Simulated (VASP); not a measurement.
# ZnSe: G0W0 on PBE, by tags set and frequency points

ZnSe, F-43m (no. 216), 2 atoms in the cell. PBE, GW; PAW potentials Se_GW, Zn_GW (PBE set).

| Tags set | Frequency points | Quasiparticle gap on the mesh (eV) | Gap of the starting point on the mesh (eV) | Quasiparticle gap at the zone centre (eV) | Starting gap at the zone centre (eV) | Correction of the gap between the band edges on the mesh (eV) | Time (s) |
|---|---|---|---|---|---|---|---|
| NOMEGA = 48, OMEGAMAX left out | 48 | 2.39 | 1.27 | 2.39 | 1.27 | 1.13 | 101 |
| NOMEGA = 48, OMEGAMAX = 30 | 48 | 2.49 | 1.27 | 2.49 | 1.27 | 1.23 | 94 |
| NOMEGA = 96, OMEGAMAX left out | 96 | 2.37 | 1.27 | 2.37 | 1.27 | 1.10 | 88 |
| NOMEGA = 96, OMEGAMAX = 30 | 96 | 2.40 | 1.27 | 2.40 | 1.27 | 1.14 | 81 |
| NOMEGA = 96, OMEGAMAX = 20 | 96 | 2.38 | 1.27 | 2.38 | 1.27 | 1.11 | 88 |
| NOMEGA = 96, OMEGAMAX = 60 | 96 | 2.49 | 1.27 | 2.49 | 1.27 | 1.22 | 74 |
| NOMEGA = 200, OMEGAMAX left out | 200 | 2.37 | 1.27 | 2.37 | 1.27 | 1.11 | 116 |
| NOMEGA = 200, OMEGAMAX = 30 | 200 | 2.36 | 1.27 | 2.36 | 1.27 | 1.10 | 82 |

Limits: the gaps are those between levels on the mesh, so a band edge that lies off it isn't seen.

## Input of the first row

INCAR.step1:
```
ALGO = Normal
EDIFF = 1E-8
ENCUT = 400
GGA = PE
ISMEAR = 0
KPAR = 4
LASPH = T
LCHARG = F
LREAL = F
LWAVE = T
NELM = 150
PREC = Accurate
SIGMA = 0.05
```

INCAR.step2, as INCAR.step1 but for:
```
- ALGO = Normal
- NELM = 150
+ ALGO = Exact
+ ISTART = 1
+ LOPTICS = T
+ NBANDS = 216
+ NELM = 1
```

INCAR.step3:
```
ALGO = EVGW0
ENCUT = 400
ENCUTGW = 160
GGA = PE
ISMEAR = 0
ISTART = 1
KPAR = 4
LASPH = T
LCHARG = F
LREAL = F
LWAVE = F
NBANDS = 216
NBANDSGW = 13
NELMGW = 1
NOMEGA = 48
PREC = Accurate
PRECFOCK = Fast
SIGMA = 0.05
```

KPOINTS:
```
k-points
0
Gamma
  4 4 4
```

POSCAR:
```
ZnSe
1.0
    0.0000000000      2.8338000000      2.8338000000
    2.8338000000      0.0000000000      2.8338000000
    2.8338000000      2.8338000000      0.0000000000
Se Zn
1 1
Direct
    0.7500000000      0.7500000000      0.7500000000
    0.0000000000      0.0000000000      0.0000000000
```

Commands (each step's output is kept before the next begins):
```
cat potpaw_PBE.64/Se_GW/POTCAR potpaw_PBE.64/Zn_GW/POTCAR > POTCAR
cp INCAR.step1 INCAR
mpirun -np 4 vasp_std > vasp.out
cp INCAR.step2 INCAR
mpirun -np 4 vasp_std > vasp.out
cp INCAR.step3 INCAR
mpirun -np 4 vasp_std > vasp.out
```

Changes of the last row against the first:
```
(step 3)
- NOMEGA = 48
+ NOMEGA = 200
+ OMEGAMAX = 30
```

VASP 6.6.1 took 101 s on 4 cores (Intel Xeon Platinum 8259CL @ 2.50GHz (Skylake/Cascade Lake)), a shared host.
